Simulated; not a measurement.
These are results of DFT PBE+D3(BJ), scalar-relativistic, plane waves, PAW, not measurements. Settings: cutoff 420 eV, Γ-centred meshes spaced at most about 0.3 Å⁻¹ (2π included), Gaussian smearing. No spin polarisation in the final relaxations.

These are static total energies at zero pressure. All come from trial cells, and lower structures may exist.

Question: Which of these relaxed structures of InSF is the lowest in energy?
1.

```xyz
3
Lattice="3.5377 -1.7697 0.0000 3.5377 1.7697 0.0000 -0.2572 0.0000 4.9114" Properties=species:S:1:pos:R:3 pbc="T T T"
In    4.9092    0.0000    1.5070
S     0.0215    0.0000    0.3309
F     1.9075    0.0000    2.7582
```

2.

```xyz
3
Lattice="3.7200 0.0000 0.0000 -1.8600 3.2216 0.0000 0.0000 0.0000 4.9127" Properties=species:S:1:pos:R:3 pbc="T T T"
In    1.8600    1.0739    3.3252
S     0.0000    0.0000    4.5894
F     0.0000    2.1478    2.2262
```

Answer: 1. It has space group Cm (No. 8); the next, 2, with space group P3m1 (No. 156), lies 18 meV/atom higher. Counting F or S atoms around In (for each partner element, those within 1.25 times its shortest distance or 1.15 times the sum of covalent radii, where it is the nearest in units of that sum or under 1.3; a plus sign parts groups by distance over the sum of covalent radii), the lowest has In 5 and the next has In 3+3.

Cells relaxed within their symmetry can be saddle points. The Cm cell of InSF came from shaking the P3m1 one. Some structure types and database cells were kept out of the candidates from the start, so a known form may be missing.

Run times: of two of the runs behind this (PBE+D3(BJ) cell relaxation; inputs of 3 atoms), the shorter needed 79 s of wall time and the longer 2 min, on one thread of Intel Xeon at 2.5 GHz (Skylake/Cascade Lake). Launch command: `dft run input.yaml --threads 1 --pin off --max-ram 2560MiB --backend cpu --events-out ev --progress --plain --runs-dir out`. The hosts were shared with other jobs. The program was a development build.
